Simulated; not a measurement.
This input for CsCl-type GdZn was spoiled on purpose:

```yaml
crystal:
  lattice:
    - [2.50857006, 0.0, 0.0]
    - [0.0, 2.50857006, 0.0]
    - [0.0, 0.0, 2.50857006]
  atoms:
    - { symbol: Gd, position: [0.0, 0.0, 0.0], spin: 7.0 }
    - { symbol: Zn, position: [0.5, 0.5, 0.5] }
basis:
  ecutwfc: 500
  ecutrho_ratio: 4
kpoints:
  mp_grid: { grid: [10, 10, 10] }
hamiltonian:
  xc: r2scan
scf:
  occupations: { method: gaussian, width: 0.05 }
  max_iter: 50
output:
  forces: true
  stress: true
magnetization:
  spin_polarized: true
```

Launched as:
```sh
dft run input.yaml --threads 2 --pin off --max-ram 2662MiB --backend cpu --events-out ev --progress --plain --runs-dir out
```

What the program printed:

SCF trace (energy estimate counted from the last row):
```tsv
iteration	ΔE (eV)	density residual (eV)	M (μB)
1	-1.695	4.92e0	6.748
2	0.122	5.07e-1	6.880
3	0.184	1.16e-1	6.859
4	0.223	1.21e-2	6.837
5	0.169	1.39e-3	6.806
6	0.114	1.89e-3	6.746
7	0.092	2.01e-3	6.714
8	0.099	2.07e-3	6.723
9	0.019	8.61e-4	6.606
10	0.018	5.00e-4	6.612
11	3.1e-03	6.32e-5	6.576
…	…	…	…
16	1.0e-06	8.18e-8	6.541
17	0.000	4.99e-8	6.541
18	0.000	7.65e-9	6.541
19	0.000	2.96e-9	6.542
```

```
SCF 1 converged in 19 iterations: F = -12652.044830 eV  dr2 = 2.96e-9
SCF converged after 19 iterations
Magnetization: 6.5416 μB (18.2708 up, 11.7292 down)
Absolute magnetization: 6.5858 μB (∫|ρ↑−ρ↓|, with the PAW one-centre terms)
Per-site moments (μB) at R_I (Å): [(6.33120, 0.89615), (0.01734, 0.89615)]
Free energy (F): -12652.044830 eV
E sigma→0 (E₀):  -12652.044011 eV
Entropy (-TS):   -0.001638 eV (-0.819 meV/atom)
Fermi energy:    39.344299 eV
--- Forces (eV/Å), atoms counted from 1 ---
  atom   1  Gd     0.00000000     0.00000000     0.00000000
  atom   2  Zn     0.00000000     0.00000000     0.00000000
--- Stress (GPa, compression-positive) ---
      540.888033       0.000000       0.000000
        0.000000     540.888033       0.000000
        0.000000       0.000000     540.888033
  P = ⅓ Tr σ = 540.8880 GPa (5408.880 kbar)
```

Problem. What is wrong with it?

Solution. A lattice far too small. Against the sound input: crystal.lattice: [[2.50857006, 0.0, 0.0], [0.0, 2.50857006, 0.0], [0.0, 0.0, 2.50857006]] (the cap on iterations is only a precaution).

The run converged all the same; its pressure of 541 GPa shows the fault against the sound run's. Its energy lies 10282 meV/atom from the sound one. It ran for 8.3 s on 2 threads of Arm Neoverse V2, with other jobs on the host, peak memory 0.41 GiB. The run before the change (r²SCAN, 500 eV, 10×10×10 mesh) gave:

| run | P (GPa) | gap on the mesh (eV) | cell moment (μB) | largest force component (eV/Å) |
| --- | --- | --- | --- | --- |
| sound | 0.0 | metal | 7.74 | 0.000 |
| spoiled | 540.9 | metal | 6.54 | 0.000 |

The two runs also differ in their start: the sound one had the moments 8.03, 0.00 μB typed, and went on from the state of an earlier run.

The start was a prototype's sites filled with these elements; the Crystallography Open Database holds the compound in this structure.

Of that run: Without a U the 4f levels of Gd lie too near the Fermi level, so their share of the states there, and what hangs on it, is overstated. The run wasn't fully tested for a lower electronic state.
